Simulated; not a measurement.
A trial cell of Mg2CdS3, before relaxation:

```
CELL_PARAMETERS angstrom
6.05000 -3.50000 0.00000
6.05000 3.50000 0.00000
0.00000 0.00000 6.50000
ATOMIC_POSITIONS crystal
Mg 0.16667 0.50000 0.00000
Mg 0.83333 0.50000 0.50000
Mg 0.50000 0.16667 0.50000
Mg 0.50000 0.83333 0.00000
Cd 0.83333 0.16667 0.00000
Cd 0.16667 0.83333 0.50000
S 0.83333 0.16667 0.62500
S 0.16667 0.50000 0.62500
S 0.83333 0.50000 0.12500
S 0.16667 0.83333 0.12500
S 0.50000 0.16667 0.12500
S 0.50000 0.83333 0.62500
```

Theory: DFT PBE, scalar-relativistic, plane waves, PAW. Cutoff 420 eV, Gaussian smearing, Γ-centred meshes. Cell and atoms relax first on a coarse mesh, the cell is then made exact in the group found at 0.06 to 0.08 Å, and last on a converged mesh; the steps can't lower the symmetry of their start. No spin polarisation.

A guess keeps its type if space group and coordination stay and the shape of the cell changes little (axis ratios within about 15 %, angles within 6°); the volume may change.

Q: Will the relaxed cell still be of the starting type?

A: It keeps its type. The symmetry stays Cmc2_1 (No. 36). The volume per atom grows by 4.7 %, from 22.9 to 24.0 Å³. The shortest distance goes from 2.44 Å (Cd–S and Mg–S) to 2.46 Å (Mg–S). Counting neighbours within 15 % of an atom's shortest distance, the start has Cd 4, Mg 4, S 4 and the end Cd 4, Mg 4, S 4.

The last run used a 6×6×4 mesh (in the run's order of axes) for its 12-atom cell and Gaussian smearing of 0.02 eV. A later test with randomly moved atoms came back to the same energy, though modes that don't fit the test's cell weren't probed.

Cost: 3 of the runs behind this (PBE cell relaxation; inputs of 12 atoms) took 13 to 70 s of wall time each, on one thread of Intel Xeon 6975P-C (Granite Rapids). Launch command: `dft run input.yaml --threads 1 --pin off --max-ram 2560MiB --backend cpu --events-out ev --progress --plain --runs-dir out`. The hosts were shared, so the times are rough. The program was a development build.
